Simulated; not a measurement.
The calculation used an electronic-structure code, DFT PBE, scalar-relativistic, plane waves, PAW. Settings: cutoff 420 eV, Γ-centred meshes spaced at most about 0.3 Å⁻¹ (2π included), Gaussian smearing. No spin polarisation in the final relaxations.

All energies are static (0 K, no zero-point motion). All come from trial cells, and lower structures may exist.

Question: Which of these relaxed structures of Sc₂GaN₃ is the lowest in energy?
A. Space group P6_3mc (No. 186), hexagonal, a = 3.458 Å, c = 15.707 Å. Around Sc on its first site lie 4 N at 2.08–2.15 Å; Sc on its second site has 4 N at 2.06–2.12 Å, 1 N at 2.98 Å and 3 Ga at 3.18 Å; Ga has 4 N at 1.97–2.06 Å, 6 Sc at 3.18–3.33 Å and 1 N at 3.26 Å; around N on its first site lie 1 Ga at 1.97 Å and 3 Sc at 2.06 Å; 2 more sites not described.
B. Space group P3m1 (No. 156), trigonal, a = 3.379 Å, c = 8.301 Å. Sc on its first site has 4 N at 2.08–2.13 Å; around Sc on its second site lie 4 N at 2.08–2.12 Å; Ga is surrounded by 4 N at 1.97–2.05 Å; around N on its first site lie 4 Sc at 2.08–2.12 Å; 2 more sites not described.

Answer: A. It has Sc and Ga ordered on wurtzite sites, space group P6_3mc (No. 186); the next, B, with Sc and Ga ordered on zinc blende sites, space group P3m1 (No. 156), lies 48 meV/atom higher. Counting N atoms around Ga and Sc (those within 1.25 times the shortest such distance or 1.15 times the sum of covalent radii), the lowest and the next both have Sc 4, Ga 4.

Cells relaxed within their symmetry can be saddle points. Some types were kept out of the candidates beforehand, so the set may lack a known form.

Time and hardware: of two of the runs behind this (PBE cell relaxation; inputs of 6 to 12 atoms), the shorter took 1.9 min of wall time and the longer 6.1 min, on one thread of Intel Xeon at 2.5 GHz (Skylake/Cascade Lake). Launch command: `dft run input.yaml --threads 1 --pin off --max-ram 2560MiB --backend cpu --events-out ev --progress --plain --runs-dir out`. The hosts were shared, and the program was a development build.
